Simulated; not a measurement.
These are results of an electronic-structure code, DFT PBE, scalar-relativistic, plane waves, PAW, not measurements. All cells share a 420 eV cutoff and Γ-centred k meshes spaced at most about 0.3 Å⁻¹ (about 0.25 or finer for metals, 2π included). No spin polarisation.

Each guess is relaxed in cell and atoms at zero pressure, on a coarse mesh first where it starts far from rest and then on a converged one. The steps can't lower the symmetry of the start, but it can rise. Energies are static (0 K, no zero-point motion).

Two unrelaxed guesses for CaGe₃N:

A.

```
CELL_PARAMETERS angstrom
3.18671 1.83985 2.69679
-3.18671 1.83985 2.69679
0.00000 -3.67970 2.69679
ATOMIC_POSITIONS crystal
Ca 0.01000 0.01000 0.01000
Ge 0.50693 0.99874 0.50693
Ge 0.50693 0.50693 0.99874
Ge 0.99874 0.50693 0.50693
N 0.53943 0.53943 0.53943
```

B.

```
CELL_PARAMETERS angstrom
3.05240 -3.06082 0.00000
3.05240 3.06082 0.00000
0.00000 0.00000 4.32542
ATOMIC_POSITIONS crystal
Ca 0.50000 0.50000 0.50000
Ge 0.00000 0.00000 0.50000
Ge 0.50000 0.00000 0.00000
Ge 0.00000 0.50000 0.00000
N 0.00000 0.00000 0.00000
```

Problem. Where do they end, and which end is lower?

Solution. A ends lower, by 0.40 eV/atom. A: R3m at 19.0 Å³/atom → R3m at 20.1 Å³/atom; B: Cmmm at 16.2 Å³/atom → Cmmm at 19.0 Å³/atom. Counting Ca or Ge atoms around N (for each partner element, those within 1.25 times its shortest distance or 1.15 times the sum of covalent radii, where it is the nearest in units of that sum or under 1.3; a plus sign parts groups by distance over the sum of covalent radii), the end of A has N 4 and the end of B has N 2+4. End of A. Conventional cell: a = 7.035 Å, c = 7.035 Å. Ca has 1 N at 2.27 Å and 3 Ge at 2.97 Å; Ge has 1 N at 1.90 Å and 1 Ca at 2.97 Å; N has 3 Ge at 1.90 Å and 1 Ca at 2.27 Å. End of B. Conventional cell: a = 6.097 Å, b = 7.622 Å, c = 4.094 Å. Ca is surrounded by 10 Ge at 3.05–3.19 Å; Ge on a site of symmetry mmm has 2 N at 2.05 Å and 2 Ca at 3.05 Å; N has 2 Ge at 2.05 Å and 4 Ge at 2.44 Å; 1 more site not described.

Ends held by symmetry can be saddle points. Neither end is the lowest form computed: that has space group Pm (No. 6) and lies 110 meV/atom below the better end. A magnetic state wasn't ruled out in cells without spin, among them R3m, Cmmm. Some types were kept out of the candidates beforehand, so the set may lack a known form.
